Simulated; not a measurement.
Free-standing sheet of HfO2 (a trial structure of the 1H type):

```yaml
crystal:
  lattice:
    - [3.10879, 0.00000, 0.00000]
    - [-1.55439, 2.69229, 0.00000]
    - [0.00000, 0.00000, 32.00000]
  periodic: [true, true, false]
  atoms:
    - { symbol: Hf, position: [0.00000, 0.00000, 0.50000] }
    - { symbol: O, position: [0.33333, 0.66667, 0.53643] }
    - { symbol: O, position: [0.33333, 0.66667, 0.46357] }
```

Level of theory: DFT PBE+D3(BJ), scalar-relativistic, plane waves, PAW. Plane waves to 420 eV, a k mesh through Γ of 12×12×1 on the computed 3-atom cell and Gaussian smearing (0.02 eV); no spin polarisation. The sheet is isolated along c (Coulomb cut-off).

Without a field its gap is 2.06 eV.

Problem. An external electric field is applied along +c with the atoms held. How do the gap, the energy and the largest force respond?

Solution.
```tsv
field (V/Å)	gap	ΔE (meV/cell)	largest force (eV/Å)
-0.20	2.06 eV	-3.1	0.164
+0.10	2.06 eV	-0.8	0.082
+0.20	2.06 eV	-3.1	0.164
+0.35	2.06 eV	-9.4	0.288
```

Spin-orbit coupling is left out, which matters for the bands of heavy elements.

Cost: 5 runs of about 2.8 core-minutes in all, on Arm Neoverse V2, Intel Xeon Platinum 8259CL (Skylake/Cascade Lake) (shared hosts).